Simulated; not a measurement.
Level of theory: DFT PBE, scalar-relativistic, plane waves, PAW. Settings: cutoff 420 eV, Γ-centred meshes spaced at most about 0.3 Å⁻¹, and about 0.25 Å⁻¹ or finer for metals (2π included), Gaussian smearing. No spin polarisation.

Each guess is relaxed in cell and atoms at zero pressure, on a coarse mesh first where it starts far from rest and then on a converged one. The steps can't lower the symmetry of the start, but it can rise. Energies are static (0 K, no zero-point motion).

Two unrelaxed guesses for RbAl2:

A.

```yaml
crystal:
  lattice:
    - [2.77632, 0.00000, 0.00000]
    - [-1.38816, 2.40436, 0.00000]
    - [0.00000, 0.00000, 14.78246]
  atoms:
    - { symbol: Rb, position: [0.33333, 0.66667, 0.00000] }
    - { symbol: Al, position: [0.66667, 0.33333, 0.90800] }
    - { symbol: Al, position: [0.66667, 0.33333, 0.09200] }
```

B.

```yaml
crystal:
  lattice:
    - [6.06040, 0.00000, 0.00000]
    - [-3.03020, 5.24846, 0.00000]
    - [0.00000, 0.00000, 3.71503]
  atoms:
    - { symbol: Rb, position: [0.33333, 0.66667, 0.50000] }
    - { symbol: Al, position: [0.00000, 0.00000, 0.00000] }
    - { symbol: Al, position: [0.66667, 0.33333, 0.50000] }
```

Question: Do they relax into the same structure? If not, which is lower?

Answer: No. B ends lower, by 0.32 eV/atom. A: P-6m2 at 32.9 Å³/atom → P-6m2 at 43.6 Å³/atom; B: P-6m2 at 39.4 Å³/atom → P-6m2 at 28.9 Å³/atom. Counting all near atoms (those within 1.25 times the shortest distance at each site; a plus sign parts nearer from farther groups; a slash parts the counts of unlike sites), the end of A has Rb 6+6, Al 6+3 and the end of B has Rb 2+9, Al 2+9/2+12. End of A. Conventional cell: a = 3.147 Å, c = 15.265 Å. Rb has 6 Rb at 3.15 Å and 6 Al at 3.68 Å; Al has 6 Al at 3.15 Å and 3 Rb at 3.68 Å. End of B. Conventional cell: a = 5.769 Å, c = 3.007 Å. Around Rb lie 2 Rb at 3.01 Å, 3 Al at 3.33 Å and 6 Al at 3.65 Å; Al on its first site has 2 Al at 3.01 Å, 6 Al at 3.65 Å and 6 Rb at 3.65 Å; Al on its second site has 2 Al at 3.01 Å, 3 Rb at 3.33 Å and 6 Al at 3.65 Å.

Ends held by symmetry can be saddle points. Neither end is the lowest form computed: that has the AlB2 type, space group P6/mmm (No. 191) and lies 0.38 eV/atom below the better end. Even the lowest of the cells shown lies +0.65 eV/atom against the elements. No dispersion correction is applied, so the spacing and binding between layers, chains or molecules are poorly described (P-6m2 at 43.6 Å³/atom), and this can change margins and order among such cells. Some structure types and database cells were kept out of the candidates from the start, so a known form may be missing.
